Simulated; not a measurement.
Space group P-3m1 (No. 164). a = 3.143 Å, b = 3.143 Å, c = 14.448 Å, α = 90.00°, β = 90.00°, γ = 120.00°
| atom | site | symmetry | x | y | z |
| --- | --- | --- | --- | --- | --- |
| In | 2d | 3m. | 0.3333 | 0.6667 | 0.6022 |
| Ga | 2c | 3m. | 0.0000 | 0.0000 | 0.0871 |
| O | 2d | 3m. | 0.3333 | 0.6667 | 0.1375 |

Equation of state of this InGaO structure (not necessarily the ground state), with shape and atoms relaxed at each volume where symmetry leaves them free. It has no gap at any of these volumes. Level of theory: DFT PBE, scalar-relativistic, plane waves, PAW.

Cutoff 420 eV; k points 12×12×4 on the computed 6-atom cell (Γ-centred); Gaussian smearing, width 0.10 eV; no spin polarisation.

```tsv
V (Å³/atom)	E − E(largest V) (meV/atom)	P (GPa)
18.131	16.10	3.23
18.749	6.42	1.89
19.367	1.05	1.02
19.985	-1.43	0.43
20.603	-2.12	0.00
21.221	-1.83	-0.22
21.839	-1.12	-0.28
22.664	0.00	-0.31
```

Q: Fit a third-order Birch–Murnaghan equation, E = E0 + (9V0B0/16)·[(x − 1)³B0' + (x − 1)²(6 − 4x)] with x = (V0/V)^(2/3), to E(V).

A: V0 = 20.64 Å³/atom, B0 = 9 GPa, B0' = 21.6. B0' is unusual or poorly fixed by this range.

The cell holds layers, chains or molecules and no dispersion correction was added, so their binding is poorly described.

The slope of the tabulated pressures gives B = 9 GPa at V0, so the fit is only rough here.

The cell was found from a proposed guess, not taken from experiment.

Cost: of two of the runs behind this (PBE cell relaxation; inputs of 6 atoms), the shorter took 50 s of wall time and the longer 5.2 min, on one thread of Intel Xeon at 2.5 GHz (Skylake/Cascade Lake). Launch command: `dft run input.yaml --threads 1 --pin off --max-ram 2560MiB --backend cpu --events-out ev --progress --plain --runs-dir out`. The hosts were shared, and the program was a development build.
